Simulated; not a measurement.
Method: DFT PBE, scalar-relativistic, plane waves, PAW. The screen uses 420 eV, coarse Γ-centred meshes (up to 0.6 Å⁻¹ on the start cell), Gaussian smearing of 0.2 eV, tolerances of 0.08 eV/Å and 0.8 GPa and 16 steps at most, with the symmetry of each start kept. No spin polarisation. Energies are free energies per atom, good to about 0.1 eV/atom between metallic cells, end volumes are rough, and groups of ends are read at 0.1 Å.

Four unrelaxed guesses for MgRe:

A.

Space group I4_1/amd:1 (No. 141). a = 5.641 Å, b = 5.641 Å, c = 4.079 Å, α = 90.00°, β = 90.00°, γ = 90.00°
```tsv
atom	site	symmetry	x	y	z
Mg	4a	-4m2	0.0000	0.5000	0.2500
Re	4b	-4m2	0.0000	0.0000	0.5000
```

B.

Space group P-6m2 (No. 187). a = 3.142 Å, b = 3.142 Å, c = 5.039 Å, α = 90.00°, β = 90.00°, γ = 120.00°
| atom | site | symmetry | x | y | z |
| --- | --- | --- | --- | --- | --- |
| Mg | 1a | -6m2 | 0.0000 | 0.0000 | 0.0000 |
| Re | 1d | -6m2 | 0.3333 | 0.6667 | 0.5000 |

C.

Space group Pmmm (No. 47). a = 2.563 Å, b = 3.354 Å, c = 4.609 Å, α = 90.00°, β = 90.00°, γ = 90.00°
```
atom  site  symmetry       x       y       z
  Mg    1d       mmm  0.5000  0.0000  0.5000
  Re    1a       mmm  0.0000  0.0000  0.0000
```

D.

Space group P-6m2 (No. 187). a = 3.215 Å, b = 3.215 Å, c = 5.048 Å, α = 90.00°, β = 90.00°, γ = 120.00°
| atom | site | symmetry | x | y | z |
| --- | --- | --- | --- | --- | --- |
| Mg | 1b | -6m2 | 0.0000 | 0.0000 | 0.5000 |
| Re | 1e | -6m2 | 0.6667 | 0.3333 | 0.0000 |

Question: One of them relaxes into the lowest structure of the screen. Which, and where do the others end?

Answer: A: its symmetry rises from I4_1/amd to Fd-3m. Mg has 4 Mg at 2.73 Å, 4 Re at 2.73 Å and 6 Re at 3.13–3.15 Å; around Re lie 4 Mg at 2.73 Å, 4 Re at 2.73 Å and 6 Mg at 3.13–3.15 Å.

```
guess  start group  E start (eV/atom)  end group  E end (eV/atom)  V start (Å³/atom)  V end (Å³/atom)
    A     I4_1/amd               3.17      Fd-3m             0.00               16.2             15.6
    B        P-6m2               0.82      P-6m2             0.20               21.5             16.1
    C         Pmmm               1.20       Pmmm             0.60               19.8             17.2
    D        P-6m2               1.01      P-6m2             0.20               22.6             16.1
```

Energies count from the lowest end of the screen.

Spin–orbit coupling, which can matter for Re, is left out. Some types were kept out of the candidates beforehand, so the set may lack a known form.

Timing: 4 of the runs behind this (PBE cell relaxation; inputs of 2 to 4 atoms) needed 38 s to 2.9 min of wall time each, on one thread of Intel Xeon at 2.5 GHz (Skylake/Cascade Lake). Launch command: `dft run input.yaml --threads 1 --pin off --max-ram 2560MiB --backend cpu --events-out ev --progress --plain --runs-dir out`. The hosts were shared, so the times are rough. The program was a development build.
